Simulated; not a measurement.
Computed with an electronic-structure code (plane waves, PAW, 420 eV cutoff): PBE, scalar-relativistic, no spin polarisation, 8×8×8 k-mesh, Gaussian smearing of 0.05 eV. The datasets are the program's generated set soft_2.

A compound XIr2 has these computed properties.

```json
{
 "Space group": "Fd-3m (No. 227)",
 "Conventional cell": "a = 7.708 Å, b = 7.708 Å, c = 7.708 Å, α = 90.00°, β = 90.00°, γ = 90.00°",
 "Volume": "19.08 Å³/atom",
 "Band gap": "zero (metallic)",
 "Density of states at the Fermi level": "1.2 states/(eV·atom)",
 "Bader charges": "X 1.61; Ir -0.80 e",
 "f electrons (orthogonalised atomic orbitals)": "X 0.75",
 "Formation energy from the elements (0 K, uncorrected)": "-0.80 eV/atom",
 "Bulk modulus (Birch–Murnaghan)": "203 GPa",
 "Pressure derivative B0′": "4.7"
}
```

Sites: X on 8a, Ir on 16d.

Q: Which element is X?
A. Ra
B. Pa
C. Th
D. Ac

A: C. X is Th, so the compound is ThIr2.

The start was a prototype's sites filled with these elements; the Crystallography Open Database holds the compound in this structure.

Spin–orbit coupling, which matters for such heavy elements, is left out.

Timing: 8 of the runs behind this (PBE single point; inputs of 6 atoms) took 3.2 to 28 s of wall time each (median 3.7 s), on 4 threads of Arm Neoverse V1. Launch command: `dft run input.yaml --threads 4 --pin off --max-ram 8192MiB --backend cpu --events-out ev --progress --plain --runs-dir out`. The hosts were shared, and the program was a development build.
